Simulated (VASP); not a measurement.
# NbP: relaxation of the atoms, by relaxation method

NbP, P1 (no. 1), 8 atoms in the cell. PBE, relaxation of the atoms; PAW potentials Nb_sv, P (PBE set).

| Relaxation method | Ionic steps | Electronic steps | Largest force left (eV/Å) | Time (s) |
|---|---|---|---|---|
| conjugate gradient, POTIM 0.5 | 8 | 63 | 0.0170 | 228 |
| quasi-Newton, POTIM 0.5 | 6 | 51 | 0.0120 | 143 |
| damped dynamics, POTIM 0.2, SMASS 0.4 | 22 | 156 | 0.0196 | 447 |

Limits: the start was distorted on purpose (atoms moved at random), so the space group given is the start's and not the crystal's.

## Input of the first row

INCAR:
```
PREC     = Normal         # precision mode
ENCUT    = 350            # plane-wave cutoff, eV
EDIFF    = 1E-6           # SCF threshold, eV
ISMEAR   = 1              # smearing method
SIGMA    = 0.1            # smearing width, eV
LREAL    = F              # projectors in reciprocal space
LASPH    = T              # aspherical terms in the spheres
NELM     = 100            # most SCF steps
ALGO     = Normal         # electronic algorithm
LWAVE    = F              # write WAVECAR
LCHARG   = F              # write CHGCAR
IBRION   = 2              # ionic algorithm
NSW      = 150            # ionic steps
ISIF     = 2              # what is computed and relaxed
EDIFFG   = -0.02          # ionic threshold
POTIM    = 0.5            # step
KPAR     = 8             
```

KPOINTS:
```
k-points
0
Gamma
  7 7 5
```

POSCAR:
```
NbP
1.0
   -1.6749232500      1.6749232500      5.7401081800
    1.6749232500     -1.6749232500      5.7401081800
    3.3498465100      3.3498465100    -11.4802163500
Nb P
4 4
Direct
    0.2590100000      0.7637610000      0.2609650000
    0.2614420000      0.7303610000      0.7447820000
    0.5042420000      0.4957140000     -0.0006480000
    0.4939110000      0.5140020000      0.5022310000
    0.8166120000      0.3193450000      0.2395950000
    0.8219470000      0.3481070000      0.7554990000
    0.0676200000      0.0713640000     -0.0118500000
    0.1057300000      0.0878620000      0.5094270000
```

Commands:
```
cat potpaw_PBE.64/Nb_sv/POTCAR potpaw_PBE.64/P/POTCAR > POTCAR
mpirun -np 8 vasp_std > vasp.out
```

Changes of the last row against the first:
```
- IBRION = 2
- POTIM = 0.5
+ IBRION = 3
+ POTIM = 0.2
+ SMASS = 0.4
```

VASP 6.6.1 took 228 s on 8 cores (Intel Xeon 6975P-C (Granite Rapids)), a shared host.
